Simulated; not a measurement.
Polymorphs of Sn4F

Theory: DFT PBE, scalar-relativistic, plane waves, PAW. Settings: cutoff 420 eV, Γ-centred meshes spaced at most about 0.3 Å⁻¹, and about 0.25 Å⁻¹ or finer for metals (2π included), Gaussian smearing. No spin polarisation.

Formation energies are uncorrected and refer to the elements' standard structures at the same level (F₂ as a molecule). The references include grey tin.

Temperature and zero-point effects are left out. Larger cells and other orderings weren't all tried, so the list isn't exhaustive.

Invented guesses were relaxed alike, and ends that match in structure were merged. ΔE counts from the first row. Coordination counts Sn atoms around F (those within 1.25 times the shortest such distance or 1.15 times the sum of covalent radii, 1.27 where that leaves under three; the shortest distance is added where it exceeds 1.18 times the sum of covalent radii). The ends were matched against large subsets of the Crystallography Open Database and the Materials Project, so a missing match doesn't prove that a structure is unreported.

| # | reached from | type and space group | atoms | Å³/atom | coordination | ΔE (meV/atom) | gap on mesh (eV) | in databases |
| --- | --- | --- | --- | --- | --- | --- | --- | --- |
| 1 | a relaxed cell, shaken at random and relaxed again | P2_1/c (No. 14) | 10 | 25.9 | F 2 | 0 | 0.00 | no match |
| 2 | random cell | P4/mmm (No. 123) | 5 | 33.8 | F 4 from 2.5 Å | 58 | 0.00 | no match |
| 3 | random cell | Pm-3m (No. 221) | 5 | 25.9 | F 6 from 2.5 Å | 129 | 0.00 | no match |
| 4 | Hg4Pt type (Im-3m) | Im-3m (No. 229) | 5 | 25.9 | F 8 from 2.8 Å | 170 | 0.00 | no match |
| 5 | random cell | P-6m2 (No. 187) | 5 | 34.8 | F 6 from 3.1 Å | 506 | 0.00 | no match |
| 6 | SO4 type (F-43m) | F-43m (No. 216) | 5 | 49.7 | F 4 from 2.4 Å | 841 | 0.00 | no match |

The lowest: Space group P2_1/c (No. 14), monoclinic, a = 5.069 Å, b = 9.286 Å, c = 5.494 Å, β = 90.6°. Sn on its first site has 1 F at 3.10 Å, 7 Sn at 3.24–3.39 Å and 1 F at 3.48 Å; around Sn on its second site lie 1 F at 2.29 Å and 8 Sn at 3.13–3.45 Å; F is surrounded by 2 Sn at 2.29 Å, 2 Sn at 3.10 Å and 4 Sn at 3.48–3.49 Å. Its energy over the elements is −0.47 eV/atom. A negative formation energy is needed for stability but isn't enough: competing phases decide. An observed structure of this formula, if there is one, may be missing.

```
Sn F
1.0
     5.06901    0.00000    0.00000
     0.00000    9.28632    0.00000
    -0.05731    0.00000    5.49387
Sn F
8 2
Cartesian
  2.7523 7.8512 4.2610
  2.2307 3.2080 3.9798
  4.7487 1.2775 4.6263
  0.2343 5.9206 3.6145
  0.2630 8.0088 0.8676
  4.7774 3.3657 1.8793
  2.7810 6.0783 1.5141
  2.2594 1.4352 1.2329
  -0.0287 0.0000 2.7469
  0.0000 4.6432 0.0000
```

The second: Space group P4/mmm (No. 123), tetragonal, a = 5.015 Å, c = 6.726 Å. Around Sn on a site of symmetry mmm lie 2 F at 2.51 Å, 4 Sn at 3.11 Å and 4 Sn at 3.55 Å; Sn on a site of symmetry 4mm is surrounded by 5 Sn at 3.05–3.11 Å, 1 Sn at 3.67 Å and 4 F at 3.99 Å; F has 4 Sn at 2.51 Å and 8 Sn at 3.99 Å. Counting Sn atoms around F, the first has F 2 and the second has F 4 from 2.5 Å. Shaken at random and relaxed again, row 3 falls into row 1, 129 meV/atom lower, so it is a saddle point or a shallow minimum. Cells without such a test can be saddle points. Some structure types and database cells were kept out of the candidates from the start, so a known form may be missing.
